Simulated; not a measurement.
A crystal relaxed with r2SCAN in a PAW code has space group Pm-3m (No. 221) and a = 4.244 Å.

```json
{"atom": "Tl", "site": "1a", "x": "0.0000", "y": "0.0000", "z": "0.0000"}
{"atom": "Xx", "site": "1b", "x": "0.5000", "y": "0.5000", "z": "0.5000"}
```

With r2SCAN the valence top lies at k = (0.169, 0.172, 0.172) and the conduction bottom at R, 2.07 eV higher; the smallest vertical gap, at X, is 2.48 eV. With HSE06 the valence top lies at k = (0.169, 0.172, 0.172) and the conduction bottom at R, 2.37 eV higher; the smallest vertical gap, at X, is 2.68 eV. PBE gives an indirect gap of 1.73 eV, from Γ–R (0.33 of the way from Γ) to R; the least direct gap is 2.04 eV at X. Meshes: r2SCAN 6×6×6, HSE06 4×4×4, PBE 6×6×6. r2SCAN's ε∞ is 6.2 in all directions.

**Question.** Which element is Xx?
A. H
B. I
C. Br
D. F

**Answer.** B. Xx is I: TlI in the CsCl structure. Tl is surrounded by 8 I at 3.68 Å; I is surrounded by 8 Tl at 3.68 Å.

The values are computed, spin-unpolarised, and not measurements.

Spin-orbit coupling is left out; in compounds of Pb, Bi, Tl or Hg it can lower a gap by up to about 1 eV, split its edges or invert the bands.

Where an edge lies off the special points, it is a point of the mesh or the k point where a search put PBE's edge or least direct gap, reused for the other functionals, whose own edges may lie a little apart.

Coordinates of k points refer to the reciprocal vectors of the primitive cell of the runs.

The meshes of the hybrids are coarse, so their gaps aren't converged to the digits shown.

Cost: 8 timed runs behind this (inputs of 2 atoms) took 6 s to 3 min of wall time each (median 36 s), on 2 threads of Intel Xeon at 2.5 GHz (Skylake/Cascade Lake). Of these: PBE band structure, 8.7 s; r2SCAN single point, 12 s; r2SCAN relaxation, 36 s; PBE relaxation, 37 s; HSE06 single point, 2.9 min. Each time covers all that its run computed. The hosts were shared, so the times are rough. The program was a development build.
